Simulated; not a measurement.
**What a trial cell of Ru₂Pt relaxes into**

Computed with DFT PBE, scalar-relativistic, plane waves, PAW. Cutoff 420 eV, Gaussian smearing, Γ-centred meshes. Cell and atoms relax first on a coarse mesh, the cell is then made exact in the group found at 0.06 to 0.08 Å, and last on a converged mesh; the steps can't lower the symmetry of their start. No spin polarisation.

This trial cell of Ru₂Pt was written down by chemical analogy (P-3m1, No. 164). Its size is a guess.

```yaml
crystal:
  lattice:
    - [2.68000, 0.00000, 0.00000]
    - [-1.34000, 2.32095, 0.00000]
    - [0.00000, 0.00000, 6.56000]
  atoms:
    - { symbol: Ru, position: [0.66667, 0.33333, 0.66670] }
    - { symbol: Ru, position: [0.33333, 0.66667, 0.33330] }
    - { symbol: Pt, position: [0.00000, 0.00000, 0.00000] }
```

Energies over the elements count from the elements' standard structures at the same level, with no fitted energy shifts.

Task: Describe the relaxed structure.

Result: The symmetry stays P-3m1 (No. 164). The volume per atom grows by 6.2 %, from 13.6 to 14.4 Å³. The shortest distance goes from 2.68 Å (Ru–Pt, Pt–Pt and Ru–Ru) to 2.59 Å (Ru–Ru). Conventional cell: a = 2.727 Å, c = 6.727 Å. Ru has 9 Ru at 2.59–2.73 Å and 3 Pt at 2.82 Å; around Pt lie 6 Pt at 2.73 Å and 6 Ru at 2.82 Å.

```
Ru Pt
1.0
     2.72711    0.00000    0.00000
    -1.36356    2.36175    0.00000
     0.00000    0.00000    6.72691
Ru Pt
2 1
Direct
  0.66667 0.33333 0.65287
  0.33333 0.66667 0.34713
  0.00000 0.00000 0.00000
```

Task: How does it come out in energy, and is it a metal?

Result: The energy over the elements is +0.03 eV/atom and the gap on the 18×18×6 mesh of the 3-atom cell is 0 eV (a metal).

The formation energy is too near zero to say whether this cell lies below the elements.

The last run used Gaussian smearing of 0.10 eV. The k mesh leaves some 4 meV/atom of noise in the energy of each metallic cell. Spin–orbit coupling, which can matter for Pt, is left out. Symmetry constrained the relaxation, so the result can be a saddle point. Another cell of the same search, in I4/mmm, lies 36 meV/atom lower, so this cell isn't the stable form at this level.

Wall time of the runs with 3 atoms in the input, where recorded: PBE single point, 1.9 s; PBE cell relaxation (4 runs), 2.4 to 39 s each. They ran on one thread of AMD EPYC 9R45 (Zen 5). Launch command: `dft run input.yaml --threads 1 --pin off --max-ram 2560MiB --backend cpu --events-out ev --progress --plain --runs-dir out`. This isn't a like-for-like benchmark. The hosts were shared, so the times are rough. The program was a development build.
